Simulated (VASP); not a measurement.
Crystal: InGaN2.

```xyz
8
Lattice="3.3670 0.0000 0.0000 -1.6835 2.9159 0.0000 0.0000 0.0000 10.8880" Properties=species:S:1:pos:R:3 pbc="T T T"
In    0.0000    1.9439    0.0000
In    1.6835    0.9720    2.7220
Ga    0.0000    1.9439    5.4440
Ga    1.6835    0.9720    8.1660
N     0.0000    1.9439    2.0524
N     0.0000    1.9439    7.4964
N     1.6835    0.9720    4.7744
N     1.6835    0.9720   10.2184
```

The cell comes from a database or a generator and needn't be the stable form of this composition.

```yaml
Program: VASP 6.6.1
Task: relaxation of cell and atoms
Functional: PBEsol
Potentials_or_basis: VASP PAW PBE potentials, release 64 (In_d, Ga_d, N)
Cutoff: 600 eV
k_mesh: 6 × 6 × 2
Occupations: gaussian, width 0.1 eV
Spin: no spin polarisation
```

At the start: pressure 3.1 GPa; volume 13.36 Å³/atom.

Q: Where does the relaxation end?

A: Over 10 steps the energy falls by 77.7 meV/atom and the volume is 13.39 Å³/atom (+0.2 %); space group P3m1 (No. 156, to 0.05 Å).

Step by step:
| step | energy change (eV) | largest force (eV/Å) | pressure (GPa) | volume (Å³) |
| --- | --- | --- | --- | --- |
| 1 | 0.0000 | 2.4533 | 3.14 | 106.90 |
| 2 | -0.3223 | 1.2911 | -3.95 | 111.00 |
| 3 | -0.3224 | 1.3010 | -3.99 | 111.05 |
| 4 | -0.5592 | 0.8271 | -0.35 | 107.71 |
| 5 | -0.5840 | 0.8756 | 1.54 | 106.28 |
| 6 | -0.5943 | 0.8089 | -0.31 | 107.35 |
| 7 | -0.6179 | 0.1229 | 0.43 | 106.85 |
| 8 | -0.6203 | 0.0545 | -0.47 | 107.44 |
| 9 | -0.6203 | 0.0518 | -0.37 | 107.39 |
| 10 | -0.6214 | 0.0467 | 0.00 | 107.12 |

Final structure:
```yaml
crystal:
  lattice:
    - [3.35490, 0.00000, 0.00000]
    - [-1.67745, 2.90543, 0.00000]
    - [0.00000, 0.00000, 10.98975]
  atoms:
    - { symbol: In, position: [0.33333, 0.66667, 0.99052] }
    - { symbol: In, position: [0.66667, 0.33333, 0.26059] }
    - { symbol: Ga, position: [0.33333, 0.66667, 0.51180] }
    - { symbol: Ga, position: [0.66667, 0.33333, 0.74174] }
    - { symbol: N, position: [0.33333, 0.66667, 0.18544] }
    - { symbol: N, position: [0.33333, 0.66667, 0.68865] }
    - { symbol: N, position: [0.66667, 0.33333, 0.45866] }
    - { symbol: N, position: [0.66667, 0.33333, 0.91660] }
```

Caveat: the PAW data sets were made with another functional, which shifts forces and pressure a little.

The PBEsol cell relaxation behind this (8 atoms in its input) took 10 min of wall time on one MPI rank of Intel Xeon Platinum 8259CL (Skylake/Cascade Lake). Command: `mpirun -np 1 vasp_std > vasp.out`. The host was shared with other jobs, which can slow a run.
